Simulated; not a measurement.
Relaxing iron (omega (AlB2-type))

These are results of an electronic-structure code, DFT, RPBE, plane waves (420 eV) with PAW, scalar-relativistic, not measurements. The PAW files were generated under PBE, with cores re-solved for the functional.

k-point mesh 9×9×13, Fermi-Dirac smearing 0.1 eV, no spin polarisation. Cell and atoms relax.

Starting structure:

```cif
data_structure
_symmetry_space_group_name_H-M 'P 1'
_symmetry_Int_Tables_number 1
_cell_length_a 4.0525
_cell_length_b 4.0525
_cell_length_c 2.4842
_cell_angle_alpha 90.000
_cell_angle_beta 90.000
_cell_angle_gamma 120.000
_cell_volume 35.33
loop_
_atom_site_label
_atom_site_type_symbol
_atom_site_fract_x
_atom_site_fract_y
_atom_site_fract_z
_atom_site_occupancy
Fe1 Fe 0.00000 0.00000 0.00000 1
Fe2 Fe 0.33333 0.66667 0.50000 1
Fe3 Fe 0.66667 0.33333 0.50000 1
```

Question: The pressure at the start is -20.4 GPa. By how much does the volume change?

Answer: From 11.78 to 10.65 Å³ per atom, -9.5 %. The final cell has a = 3.887 Å, c = 2.443 Å (c/a = 0.629).

Question: How much energy does the relaxation gain?

Answer: 84.9 meV per atom.

Path of the relaxation (the plane waves are chosen anew near the end, which can shift the energy a little):

```json
{"step": "0", "E − E(final) (meV/atom)": "84.86", "V (Å³/atom)": "11.777", "P (GPa)": "-20.44", "max force (eV/Å)": "0.000"}
{"step": "1", "E − E(final) (meV/atom)": "8.85", "V (Å³/atom)": "10.979", "P (GPa)": "-7.39", "max force (eV/Å)": "0.000"}
{"step": "2", "E − E(final) (meV/atom)": "-0.34", "V (Å³/atom)": "10.567", "P (GPa)": "2.04", "max force (eV/Å)": "0.000"}
{"step": "3", "E − E(final) (meV/atom)": "-0.84", "V (Å³/atom)": "10.654", "P (GPa)": "-0.11", "max force (eV/Å)": "0.000"}
{"step": "4", "E − E(final) (meV/atom)": "-0.84", "V (Å³/atom)": "10.649", "P (GPa)": "0.00", "max force (eV/Å)": "0.000"}
{"step": "5", "E − E(final) (meV/atom)": "0.00", "V (Å³/atom)": "10.649", "P (GPa)": "0.08", "max force (eV/Å)": "0.000"}
{"step": "6", "E − E(final) (meV/atom)": "0.00", "V (Å³/atom)": "10.652", "P (GPa)": "0.00", "max force (eV/Å)": "0.000"}
{"step": "7", "E − E(final) (meV/atom)": "0.00", "V (Å³/atom)": "10.652", "P (GPa)": "0.00", "max force (eV/Å)": "0.000"}
```

Spin polarisation is off here; a magnetic state may lie lower.

Time and hardware: the RPBE relaxation behind this (3 atoms in its input) needed 16 s of wall time on 2 threads of Arm Neoverse V2. The host was shared with other jobs. The program was a development build.
